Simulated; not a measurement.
An input:

```yaml
crystal:
  lattice:
    - [2.4569586802, 0.0, 0.0]
    - [0.0, 2.4569586802, 0.0]
    - [0.0, 0.0, 3.4727753544]
  atoms:
    - { symbol: Co, position: [0.0, 0.0, 0.0], spin: -1.699 }
    - { symbol: Co, position: [0.5, 0.5, 0.5], spin: -1.699 }
hamiltonian:
  xc: revpbe
  pseudopotentials:
    kind: paw
    paw:
      Co: "pseudopotentials/Co.paw"
basis:
  ecutwfc: 420
  fft_grid_basis: typed
kpoints:
  mp_grid: { grid: [14, 14, 10], shift: [0, 0, 0] }
magnetization:
  spin_polarized: true
scf:
  occupations: { method: fermi_dirac, width: 0.05 }
  lower_state_search: "off"
output:
  stress: true
```

Terminal output

```
Engine: dft, aarch64-unknown-linux-gnu
Pseudopotentials: kind: paw
Pseudopotential: Co, paw, valence charge 17, recommended cutoff 420 eV (normal) 
Functional definition: revPBE
  parameter kappa = 1.245
  parameter beta = 0.06672455060314922
  exchange = pbe_x(kappa = kappa, mu = beta*pi^2/3)
  correlation = pbe_c(beta = beta)
Crystal: 2 atoms, lattice volume = 20.964 Å³
Basis set: ecut = 420 eV, 387 PW (Γ)
Bands: 23, of which v1, the nominal top of the filled ones, is band 17 counted from 1 (16 counted from 0)
Symmetry: 32 space group operations
Space group: I4/mmm (ITA 139), of the structure as read, at distance tolerance 2.8e-5 Å
Magnetic group: BNS 139.531 (UNI 1191), of the structure as read, at distance tolerance 2.8e-5 Å
k-points: 216 of 1960
Non-local potential: Co, projectors of the file, l = 0: 3, l = 1: 2, l = 2: 3, l = 3: 1
PAW form: soft (Blöchl's): semilocal exchange-correlation on the pseudo side does not see the compensation charge
PAW frozen core: Co, regenerated for the run's functional, and the local potential with it (the file was generated under x = pbe(κ = 0.804, μ = 0.2195149727645171), c = pbe(β = 0.06672455060314922))
PAW one-centre angular grid: Co, 590 points (default); XC on 64 Gauss nodes
Initial density: superposition of atomic densities (chi_scale 0.1, normalization cell)
Starting moments: Σ|m| = 3.398 μB on 2 of 2 sites
Initial wavefunctions: pseudopotential atomic-orbital guess
Functional: x = revpbe(κ = 1.245, μ = 0.2195149727645171), c = pbe(β = 0.06672455060314922)
iter 1 solved again at ethr=7.38e-4 eV; its pass at ethr=3.10e-3 eV (dr2=2.51e-1 eV) is discarded
SCF iter   1: F=—  HF=-10259.066782 eV  |F-HF|=—  |Δ(HF+E_count)|=         —  Δρ=5.49e-2 (↑5.49e-2 ↓1.55e-2)  dr2=2.51e-1  dr2_m=2.05e-1  M=-3.146 μB ∫|m|=3.206 μB  β_m=1.00  ethr=7.38e-4  ⟨swp⟩=1.0  Hψ=50567  notcnv=0
SCF iter   2: F=—  HF=-10259.080956 eV  |F-HF|=—  |Δ(HF+E_count)|=   1.42e-2  Δρ=2.04e-2 (↑2.04e-2 ↓4.39e-3)  dr2=4.60e-2  dr2_m=2.41e-2  M=-3.144 μB ∫|m|=3.343 μB  β_m=1.00  ethr=7.38e-4  ⟨swp⟩=2.1  Hψ=15304  notcnv=0
SCF iter   3: F=—  HF=-10259.094805 eV  |F-HF|=—  |Δ(HF+E_count)|=   1.38e-2  Δρ=5.98e-3 (↑5.98e-3 ↓4.50e-3)  dr2=3.77e-3  dr2_m=3.67e-3  M=-3.158 μB ∫|m|=3.403 μB  β_m=1.00  ethr=1.35e-4  ⟨swp⟩=2.3  Hψ=15799  notcnv=0  defer=13
SCF iter   4: F=—  HF=-10259.133976 eV  |F-HF|=—  |Δ(HF+E_count)|=   3.92e-2  Δρ=3.73e-3 (↑9.33e-4 ↓3.73e-3)  dr2=1.16e-3  dr2_m=8.50e-4  M=-3.172 μB ∫|m|=3.434 μB  β_m=1.00  ethr=1.11e-5  ⟨swp⟩=2.0  Hψ=19794  notcnv=0  defer=13
SCF iter   5: F=—  HF=-10259.161199 eV  |F-HF|=—  |Δ(HF+E_count)|=   2.72e-2  Δρ=3.05e-3 (↑8.51e-4 ↓3.05e-3)  dr2=8.47e-4  dr2_m=5.75e-4  M=-3.185 μB ∫|m|=3.457 μB  β_m=1.00  ethr=3.40e-6  ⟨swp⟩=2.0  Hψ=14675  notcnv=0  defer=13
SCF iter   6: F=—  HF=-10259.176435 eV  |F-HF|=—  |Δ(HF+E_count)|=   1.52e-2  Δρ=2.48e-3 (↑8.24e-4 ↓2.48e-3)  dr2=6.21e-4  dr2_m=3.52e-4  M=-3.196 μB ∫|m|=3.474 μB  β_m=1.00  ethr=2.49e-6  ⟨swp⟩=2.0  Hψ=13566  notcnv=0  defer=13
SCF iter   7: F=—  HF=-10259.185261 eV  |F-HF|=—  |Δ(HF+E_count)|=   8.83e-3  Δρ=2.17e-3 (↑7.39e-4 ↓2.17e-3)  dr2=5.78e-4  dr2_m=2.23e-4  M=-3.204 μB ∫|m|=3.487 μB  β_m=0.30  ethr=1.83e-6  ⟨swp⟩=2.0  Hψ=12801  notcnv=0  defer=13
Mixer restart at iter 7: flushing history
spin-set hold released at iteration 7 (site moments contracting): the magnetisation degrees of freedom join the quasi-Newton model from the next iteration; the mixer history was flushed
SCF iter   8: F=—  HF=-10259.190880 eV  |F-HF|=—  |Δ(HF+E_count)|=   5.62e-3  Δρ=1.88e-3 (↑1.24e-3 ↓1.88e-3)  dr2=1.15e-4  dr2_m=4.04e-4  M=-3.211 μB ∫|m|=3.497 μB  β_m=0.65  ethr=1.70e-6  ⟨swp⟩=2.0  Hψ=13045  notcnv=0  defer=13
SCF iter   9: F=—  HF=-10259.197633 eV  |F-HF|=—  |Δ(HF+E_count)|=   6.75e-3  Δρ=3.46e-3 (↑8.27e-4 ↓3.46e-3)  dr2=1.73e-3  dr2_m=4.29e-4  M=-3.233 μB ∫|m|=3.530 μB  β_m=0.61  ethr=3.38e-7  ⟨swp⟩=2.3  Hψ=18543  notcnv=0  defer=13
SCF iter  10: F=—  HF=-10259.197371 eV  |F-HF|=—  |Δ(HF+E_count)|=   2.63e-4  Δρ=2.32e-3 (↑2.32e-3 ↓2.97e-4)  dr2=6.10e-4  dr2_m=2.59e-4  M=-3.239 μB ∫|m|=3.536 μB  β_m=0.67  ethr=3.38e-7  ⟨swp⟩=2.2  Hψ=19632  notcnv=0  defer=13
SCF iter  11: F=—  HF=-10259.197339 eV  |F-HF|=—  |Δ(HF+E_count)|=   3.22e-5  Δρ=7.70e-4 (↑7.70e-4 ↓9.52e-5)  dr2=7.07e-5  dr2_m=2.73e-5  M=-3.241 μB ∫|m|=3.541 μB  β_m=0.83  ethr=3.38e-7  ⟨swp⟩=2.2  Hψ=16642  notcnv=0  defer=13
SCF iter  12: F=—  HF=-10259.197338 eV  |F-HF|=—  |Δ(HF+E_count)|=   1.09e-6  Δρ=1.75e-4 (↑1.75e-4 ↓2.59e-5)  dr2=3.88e-6  dr2_m=1.30e-6  M=-3.242 μB ∫|m|=3.542 μB  β_m=0.92  ethr=2.08e-7  ⟨swp⟩=1.7  Hψ=12524  notcnv=0  defer=13
iter 13 met the thresholds in force, and the SCF goes on: an eigenvalue changes by 0.59 meV, over its tolerance of 0.50 meV (output.eigenvalues, Limitations)
SCF iter  13: F=-10259.197337 eV  HF=-10259.197337 eV  |F-HF|=7.46e-9  |Δ(HF+E_count)|=   1.33e-7  Δρ=1.81e-5 (↑1.81e-5 ↓4.43e-6)  dr2=2.47e-8  dr2_m=2.16e-8  M=-3.243 μB ∫|m|=3.543 μB  β_m=0.93  ethr=2.94e-10  ⟨swp⟩=3.1  Hψ=38191  notcnv=0
SCF iter  14: F=-10259.197337 eV  HF=-10259.197337 eV  |F-HF|=2.18e-11  |Δ(HF+E_count)|=   1.19e-8  Δρ=3.02e-6 (↑3.02e-6 ↓1.27e-6)  dr2=5.30e-10  dr2_m=4.53e-10  M=-3.243 μB ∫|m|=3.543 μB  ethr=7.28e-11  ⟨swp⟩=2.0  Hψ=29817  notcnv=0
SCF 1 converged in 14 iterations: F = -10259.197337 eV  dr2 = 5.30e-10
SCF converged after 14 iterations
an eigenvalue changed by more than its tolerance at an iteration that met the thresholds in force, so the SCF went on 1 time: the last check found none over its tolerance
Magnetization: -3.2426 μB (15.3787 up, 18.6213 down)
Absolute magnetization: 3.5439 μB (∫|ρ↑−ρ↓|, with the PAW one-centre terms)
Spin contamination: 0.0511 ħ² per cell (⟨S²⟩ above its minimum at these occupations)
Per-site moments (μB) at R_I (Å): [(-1.6902702290822929, 1.013220009534946), (-1.6902702290822929, 1.013220009534946)]
Free energy (F): -10259.197337 eV
Harris-Foulkes:  -10259.197337 eV  (|F-HF|=2.18e-11)
Internal energy: -10259.178936 eV  (E = F + TS)
E sigma→0 (E₀):  -10259.188137 eV
Entropy (-TS):   -0.018401 eV (-9.201 meV/atom)
Fermi energy:    19.698600 eV
--- Per-component energies (eV) ---
  E_band       = -460.655409
  E_kinetic    = 909.288385
  E_local      = -5564.835878  (includes V_loc(G=0)·N_el)
  E_nonlocal   = 907.130941
  E_hartree    = 2338.061267
  E_xc         = -319.111452
  E_vxc        = -411.420842  (∫ρ·V_xc dr)
  E_paw        = -3037.504138  (= ΣΔE_a)
  E_vpaw       = -976.939959  (= ΣTr[D̂ρ^β])
  E_aug_tail   = 0.000199  (compensation charges beyond the density's cutoff)
  E_ewald      = -5492.142352
  E_core_change = -0.065908  (= ΣΔE_core)
  E_smearing   = -0.018401  (= −TS)
  E_closure    = 0.000000  (closes the sum)
  Σ components = -10259.197337   (vs F -10259.197337, Δ=0.00e0)
--- Stress (GPa, compression-positive) ---
       13.660101      -0.000000       0.000000
        0.000000      13.660101       0.000000
        0.000000       0.000000      13.675939
  P = ⅓ Tr σ = 13.6654 GPa (136.654 kbar)
```

Command:

```sh
dft run input.yaml --threads 2 --pin off --max-ram 5120MiB --backend cpu --events-out ev --progress --plain --runs-dir out
```

On 2 threads of Arm Neoverse V2 (shared host) this took about 9 s of wall time and 17 s of CPU time.
